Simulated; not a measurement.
Computed properties of B4Sb3N (ordering on zincblende)

All numbers come from an electronic-structure code. The calculation is non-magnetic, and the structure need not be a phase that has been made.

Structure: an ordered 8-atom cell of B4Sb3N on the zincblende lattice (Amm2), at its r2SCAN minimum. The symmetry is Amm2 (No. 38, orthorhombic); conventional cell a = 3.570 Å, b = 6.950 Å, c = 9.799 Å, 15.20 Å³ an atom. Around N lie 4 B at 1.61–2.10 Å; around Sb lie 4 B at 2.13–2.34 Å; around Sb lie 4 B at 2.16–2.35 Å; around B lie 2 N at 2.10 Å and 2 Sb at 2.34 Å; around B lie 1 N at 1.61 Å and 3 Sb at 2.29–2.35 Å; around B lie 4 Sb at 2.13–2.16 Å.

```yaml
crystal:
  lattice:
    - [3.57002, 0.00000, 0.00000]
    - [0.00000, 3.47515, 4.89940]
    - [0.00000, -3.47515, 4.89940]
  atoms:
    - { symbol: N, position: [0.00000, 0.01292, 0.01292] }
    - { symbol: Sb, position: [0.50000, 0.00546, 0.48856] }
    - { symbol: Sb, position: [0.50000, 0.48856, 0.00546] }
    - { symbol: Sb, position: [0.00000, 0.50447, 0.50447] }
    - { symbol: B, position: [0.50000, 0.89932, 0.89932] }
    - { symbol: B, position: [0.00000, 0.91105, 0.29723] }
    - { symbol: B, position: [0.00000, 0.29723, 0.91105] }
    - { symbol: B, position: [0.50000, 0.38100, 0.38100] }
```

Relaxed lattice by functional, symmetry kept:
```csv
functional,k mesh,a (Å),b (Å),c (Å),volume (Å³/atom)
PBE,8×4×4,3.581,6.976,9.854,15.38
r2SCAN,6×4×4,3.570,6.950,9.799,15.20
```

On this one geometry the levels give:

| level | k mesh | gap (eV) | kind | edges | least direct gap (eV) | rough cost |
| --- | --- | --- | --- | --- | --- | --- |
| PBE | 8×4×4 | none (overlap 0.69) | – | – | – | 70 core-seconds |
| PBE+SOC | 8×4×4 | none (overlap 0.64) | – | – | – | 4 core-minutes |
| r2SCAN | 8×4×4 | none (overlap 0.72) | – | – | – | 80 core-seconds |

All runs use a smearing of 0.02 eV.
Wave cutoffs: 420 eV, 500 eV (r2SCAN).
Points off the special ones are mesh points or PBE's searched band edges, reused at the other levels.
Costs come from shared machines and give only the order; PBE's includes the band path. The runs had 4 threads of AMD EPYC 7R43 64-Core Processor (Zen 3), with other jobs on the host.

With r2SCAN the bands overlap by 0.72 eV (counted from 1, band 31 peaks at Γ and band 32 bottoms out at Γ–Y (0.50 of the way from Γ)): no gap. PBE+SOC gives no gap: the lowest nominally empty band dips 0.64 eV below the top of the last filled one (its bottom at Γ–Y (0.50 of the way from Γ), the top at Γ), so the cell is a metal or semimetal at this level.

No level opens a gap, but no hybrid is among them, and semilocal functionals can close a real gap.

Only the levels marked +SOC include spin-orbit coupling.
